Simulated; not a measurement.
Level of theory: DFT PBE, scalar-relativistic, plane waves, PAW. Settings: cutoff 420 eV, Γ-centred meshes spaced at most about 0.3 Å⁻¹, and about 0.25 Å⁻¹ or finer for metals (2π included), Gaussian smearing. No spin polarisation.

Temperature and zero-point effects are left out.

Two forms of Li3YIr3Pd were relaxed alike.

A. Space group P4mm (No. 99), tetragonal, a = 4.257 Å, c = 6.915 Å. Li on a site of symmetry 2mm is surrounded by 2 Li at 2.53 Å, 2 Ir at 2.57 Å, 1 Ir at 2.86 Å, 2 Y at 2.91 Å, 2 Pd at 2.96 Å and 4 Li at 3.01 Å; Li on a site of symmetry 4mm is surrounded by 4 Li at 2.53 Å, 4 Ir at 2.60 Å, 4 Ir at 3.01 Å and 2 Pd at 3.42–3.50 Å; Y is surrounded by 4 Li at 2.91 Å, 4 Ir at 2.97 Å, 4 Pd at 3.01 Å and 2 Ir at 3.43–3.49 Å; around Pd lie 4 Ir at 2.92 Å, 4 Li at 2.96 Å, 4 Y at 3.01 Å and 2 Li at 3.42–3.50 Å; around Ir on a site of symmetry 2mm lie 2 Ir at 2.56 Å, 2 Li at 2.60 Å, 1 Li at 2.86 Å, 2 Pd at 2.92 Å, 2 Y at 2.97 Å and 4 Ir at 3.01 Å; 1 more site not described.

B. Space group R-3m (No. 166), trigonal, a = 5.650 Å, c = 13.186 Å. Li has 4 Ir at 2.74 Å, 2 Pd at 2.74 Å, 2 Y at 2.82 Å and 4 Li at 2.82 Å; around Y lie 6 Ir at 2.74 Å and 6 Li at 2.82 Å; around Pd lie 6 Li at 2.74 Å and 6 Ir at 2.82 Å; Ir has 4 Li at 2.74 Å, 2 Y at 2.74 Å, 2 Pd at 2.82 Å and 4 Ir at 2.82 Å.

Question: Which would you expect to be lower, and how large is the difference?

Answer: B is lower, by 115 meV/atom. A has space group P4mm (No. 99), 15.7 Å³/atom and no gap on its mesh; B has space group R-3m (No. 166), 15.2 Å³/atom and no gap. Counting all near atoms (those within 1.25 times the shortest distance at each site; a plus sign parts nearer from farther groups; a slash parts the counts of unlike sites), A has Li 8+4/4+9, Y 12+2, Pd 12+2, Ir 8+4/13 and B has Li 12, Y 12, Pd 12, Ir 12. The denser one is the lower, and pressure would at first widen the difference. Both come from invented guesses.

These runs have no spin–orbit coupling, which can matter for Ir. Cells relaxed within their symmetry can be saddle points.
